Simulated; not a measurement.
The calculation used DFT PBE, scalar-relativistic, plane waves, PAW. All cells share a 420 eV cutoff and Γ-centred k meshes spaced about 0.3 Å⁻¹ or finer (0.25 for metals, 2π included). No spin polarisation.

Relaxed forms of Ge3I:

Cell 1.

Space group P-3m1 (No. 164). a = 4.378 Å, b = 4.378 Å, c = 14.691 Å, α = 90.00°, β = 90.00°, γ = 120.00°
```csv
atom,site,symmetry,x,y,z
Ge,2c,3m.,0.0000,0.0000,0.0909
Ge,2d,3m.,0.3333,0.6667,0.4788
Ge,2d,3m.,0.3333,0.6667,0.9414
I,2d,3m.,0.3333,0.6667,0.3018
```

Cell 2.

Space group R3:H (No. 146). a = 6.761 Å, b = 6.761 Å, c = 24.482 Å, α = 90.00°, β = 90.00°, γ = 120.00°
```tsv
atom	site	symmetry	x	y	z
Ge	3a	3.	0.6667	0.3333	0.1526
Ge	9b	1	0.6678	0.6731	0.1126
Ge	3a	3.	0.3333	0.6667	0.1581
Ge	3a	3.	0.0000	0.0000	0.0618
I	3a	3.	0.6667	0.3333	0.2879
I	3a	3.	0.0000	0.0000	0.1939
```

**Question.** Order them by Kohn–Sham gap, widest first, and say which is lowest in energy.

**Answer.** Gaps on the mesh: 0.40 eV for cell 2, none for cell 1. Lowest in energy is cell 1; cell 2 lies 55 meV/atom higher. The widest gap doesn't belong to the lowest form. Counting Ge atoms around I (those within 1.25 times the shortest such distance or 1.15 times the sum of covalent radii; a slash parts the counts of unlike sites): cell 1 (P-3m1, 30.5 Å³/atom) has I 1 and Ge–Ge nets (shortest 2.57 Å); cell 2 (R3, 40.4 Å³/atom) has I 1/4 and Ge–Ge nets (shortest 2.49 Å).

Gaps are read on each cell's k mesh and can be smaller between its points; Kohn–Sham gaps at this level usually fall short of measured ones, and a small gap can close altogether. Even the lowest cell shown lies +0.14 eV/atom against the elements' standard structures at this level. Weakly bound directions are ill-defined at this level, which has no dispersion term (P-3m1, R3), and this can change margins and order among such cells. Spin–orbit coupling, which can matter for I, is left out. Cell 1 has imaginary phonons (to 40i cm⁻¹ on its k mesh, which matters in a metal), so it may be a saddle point. A kick in its own cell came back all the same. Other cells relaxed within their symmetry can be saddle points. Some types were kept out of the candidates beforehand, so the set may lack a known form.

Wall time of the runs, where recorded: PBE cell relaxation (2 runs, 8 atoms), 2.7 to 9.4 min each on one thread; PBE phonon run, 18 min on 3 threads. They ran on Arm Neoverse V2. Launch command of the longest: `dft run input.yaml --threads 3 --pin off --max-ram 7680MiB --backend cpu --events-out ev --progress --plain --runs-dir out`. The times give a sense of scale, and aren't a controlled comparison. The hosts were shared, so the times are rough. The program was a development build.
